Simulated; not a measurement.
# zincblende-structured PrP

Computed with an electronic-structure code (plane waves, PAW, 420 eV cutoff): PBE+U (U_eff = 6 eV on Pr 4f), scalar-relativistic, collinear spin, 6×6×6 k-mesh, Gaussian smearing of 0.05 eV. The datasets are the program's generated set soft_2.

```cif
data_structure
_symmetry_space_group_name_H-M 'P 1'
_symmetry_Int_Tables_number 1
_cell_length_a 4.6156
_cell_length_b 4.6156
_cell_length_c 4.6156
_cell_angle_alpha 60.000
_cell_angle_beta 60.000
_cell_angle_gamma 60.000
_cell_volume 69.53
loop_
_atom_site_label
_atom_site_type_symbol
_atom_site_fract_x
_atom_site_fract_y
_atom_site_fract_z
_atom_site_occupancy
Pr1 Pr 0.00000 0.00000 0.00000 1
P1 P 0.25000 0.25000 0.25000 1
```

The start was a prototype's sites filled with these elements. The Crystallography Open Database lists the compound in space group Fm-3m (rock salt), so this is a trial structure.

Magnetic state: ferromagnetic, site spin moments Pr 1.96 μB.

**Question.** Which orbitals make up the states within about 0.6 eV of each band edge?

**Answer.** Valence edge: P 3p 74 %, Pr 5d 21 %. Conduction edge: Pr 5d 86 %. Shares are among the projected shells; the gap is 1.26 eV.

Density of states (tetrahedra, averaged over 0.3 eV; states/eV per cell of 2 atoms; energy in eV from the Fermi level; projections on Löwdin-orthogonalised atomic orbitals, summed over sites):

```tsv
E	total	Pr 4f up	Pr 4f down	P 3p	Pr 5d up	Pr 5d down
-4.60	0.4	0.4	0.0	0.0	0.0	0.0
-4.30	6.3	6.1	0.0	0.1	0.0	0.0
-4.00	0.0	0.0	0.0	0.0	0.0	0.0
-3.70	0.0	0.0	0.0	0.0	0.0	0.0
-3.40	0.0	0.0	0.0	0.0	0.0	0.0
-3.10	0.0	0.0	0.0	0.0	0.0	0.0
-2.80	0.0	0.0	0.0	0.0	0.0	0.0
-2.50	1.0	0.0	0.0	0.5	0.2	0.2
-2.20	3.3	0.0	0.0	1.8	0.6	0.5
-1.90	2.5	0.0	0.0	1.6	0.4	0.3
-1.60	5.6	0.1	0.0	3.4	1.0	0.9
-1.30	3.9	0.0	0.0	2.6	0.6	0.6
-1.00	2.6	0.0	0.0	1.9	0.3	0.3
-0.70	1.0	0.0	0.0	0.8	0.1	0.1
-0.40	0.0	0.0	0.0	0.0	0.0	0.0
-0.10	0.0	0.0	0.0	0.0	0.0	0.0
0.20	0.0	0.0	0.0	0.0	0.0	0.0
0.50	0.0	0.0	0.0	0.0	0.0	0.0
0.80	0.9	0.0	0.0	0.0	0.7	0.1
1.10	1.6	0.0	0.0	0.1	0.5	0.8
1.40	1.4	0.1	0.0	0.1	0.6	0.5
1.70	1.7	0.3	0.0	0.1	0.6	0.6
2.00	8.0	6.2	0.0	0.1	0.9	0.6
2.30	8.7	6.0	0.1	0.2	1.1	1.0
2.60	5.8	2.2	0.4	0.3	1.3	1.3
2.90	9.3	1.4	4.7	0.4	1.2	1.1
3.20	12.1	0.1	9.0	0.4	0.8	1.1
3.50	3.7	0.0	2.7	0.1	0.1	0.5
3.80	3.0	0.0	2.5	0.1	0.1	0.1
4.10	3.7	0.0	2.6	0.1	0.4	0.3
```

Formal charges Pr³⁺, P³⁻ leave Pr³⁺ with an open 4f² shell. A part-filled shell gives a gap only if something splits it: here the Hubbard U pushes the occupied f orbitals down and the empty ones up, perhaps past the metal's d band, and the gap is 1.26 eV.

The valence edge mixes anion p with metal states, so the bond is partly covalent and the gap isn't a plain transfer from P to Pr.

Hund's first rule gives Pr³⁺ with 2 f electrons 2 unpaired spins, a spin moment of 2 μB; the run has 1.96 μB on Pr (atomic spheres) and 2.08 f electrons on orthogonalised orbitals. The moment is close to the ion's, so in this run the shell is localised and nearly fully polarised. Without spin–orbit coupling the orbital moment, which opposes the spin in such a shell (free ion: L = 5 beside 2S = 2), is missing, so this isn't the moment that neutrons would see.

Open d and f shells can converge to several self-consistent states; this is the one that the run reached. Spin–orbit coupling, which matters for such heavy elements, is left out. Site moments are of spin, integrated over atomic spheres. In Pr and Tm monopnictides the crystal field often leaves a singlet without magnetic order, which this picture can't give.

The open shells may stand above their lowest state, and forces and pressures are less sure for it.

Timing: the run behind this (2 atoms in its input, 2 SCF iterations) took 56 s (wall time) on 2 threads of Arm Neoverse N1, with a peak memory of 0.5 GiB. Launch command: `dft run input.yaml --threads 2 --pin off --max-ram 2662MiB --backend cpu --events-out ev --progress --plain --runs-dir out`. The host was shared, and the program was a development build.
